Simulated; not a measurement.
An ordered 8-atom cell of AlBP2 on the zincblende lattice (I-42d), relaxed with r2SCAN. Space group I-42d (No. 122), tetragonal; conventional cell a = 5.088 Å, c = 9.703 Å, 15.70 Å³ an atom. B is surrounded by 4 P at 2.01 Å; P is surrounded by 2 B at 2.01 Å and 2 Al at 2.35 Å; Al is surrounded by 4 P at 2.35 Å.

```cif
data_structure
_symmetry_space_group_name_H-M 'I-42d'
_symmetry_Int_Tables_number 122
_cell_length_a 5.0878
_cell_length_b 5.0878
_cell_length_c 9.7027
_cell_angle_alpha 90.000
_cell_angle_beta 90.000
_cell_angle_gamma 90.000
_cell_volume 251.16
loop_
_atom_site_label
_atom_site_type_symbol
_atom_site_symmetry_multiplicity
_atom_site_Wyckoff_symbol
_atom_site_fract_x
_atom_site_fract_y
_atom_site_fract_z
_atom_site_occupancy
B1 B 4 a 0.00000 0.00000 0.00000 1
P1 P 8 d 0.19307 0.25000 0.12500 1
Al1 Al 4 b 0.50000 0.50000 0.00000 1
```

4 runs of the program on this cell differ in the functional (and in the settings that go with it). Levels are in eV from each run's valence top; v1 is the last filled band, c1 the first empty one.

Run A, mean stress -0.8 GPa (compression positive):
```tsv
point	v5	v3	v1	c1	c2	c3
Γ	-2.97	-0.02	0.00	1.54	2.33	4.34
X	-1.99	-1.33	-0.99	3.32	3.32	4.50
P	-2.59	-1.37	-1.31	3.79	3.79	4.15
N	-3.54	-2.17	-1.15	4.05	4.28	4.52
M	-2.83	-2.49	-1.54	2.32	2.32	2.50
S	-3.35	-2.47	-0.78	2.43	3.71	4.61
```

Run B, mean stress 0.0 GPa (compression positive):
```tsv
point	v5	v3	v1	c1	c2	c3
Γ	-2.85	-0.01	0.00	1.13	1.90	3.73
X	-1.91	-1.28	-0.96	2.84	2.84	4.00
P	-2.50	-1.32	-1.27	3.26	3.26	3.69
N	-3.41	-2.08	-1.12	3.55	3.70	4.06
M	-2.71	-2.41	-1.49	1.93	1.93	2.02
S	-3.22	-2.37	-0.76	1.97	3.22	4.11
```

Run C, mean stress +1.1 GPa (compression positive):
```tsv
point	v5	v3	v1	c1	c2	c3
Γ	-2.70	-0.02	0.00	0.88	1.60	3.43
X	-1.83	-1.20	-0.90	2.51	2.51	3.61
P	-2.38	-1.25	-1.20	2.97	2.97	3.26
N	-3.27	-1.99	-1.06	3.25	3.39	3.71
M	-2.58	-2.30	-1.39	1.63	1.63	1.77
S	-3.09	-2.27	-0.70	1.72	2.91	3.77
```

Run D, mean stress -0.9 GPa (compression positive):
```tsv
point	v5	v3	v1	c1	c2	c3
Γ	-3.01	-0.03	0.00	2.21	3.01	5.03
X	-2.02	-1.34	-1.01	4.01	4.01	5.19
P	-2.64	-1.39	-1.34	4.49	4.49	4.84
N	-3.59	-2.21	-1.18	4.75	4.98	5.22
M	-2.87	-2.53	-1.57	3.00	3.00	3.18
S	-3.41	-2.51	-0.79	3.11	4.40	5.32
```

Task: Match the runs to PBE, r2SCAN, HSE06, PBE0.

Result: A is HSE06, B is r2SCAN, C is PBE, D is PBE0. In order of the gap: PBE 0.88, r2SCAN 1.13, HSE06 1.54, PBE0 2.21 eV. The stress vanishes for r2SCAN, which relaxed the cell.

Values at 0 K without nuclear motion; spin polarisation is off, and the phase may be a hypothetical one.

The stress of a hybrid is loosely converged in these runs.

The meshes of the hybrids are coarse, so their gaps aren't converged to the digits shown.

Wall-clock times with 8 atoms in the input: PBE band structure, 15 s; r2SCAN single point, 24 s; r2SCAN relaxation, 34 s; PBE relaxation, 62 s; PBE0 single point, 2.8 min; HSE06 single point, 3.7 min. They ran on 4 threads of Intel Xeon at 2.5 GHz (Skylake/Cascade Lake). Launch command: `dft run input.yaml --threads 4 --pin off --max-ram 6451MiB --backend cpu --events-out ev --progress --plain --runs-dir out`. The times give a sense of scale, and aren't a controlled comparison. The hosts were shared, and the program was a development build.
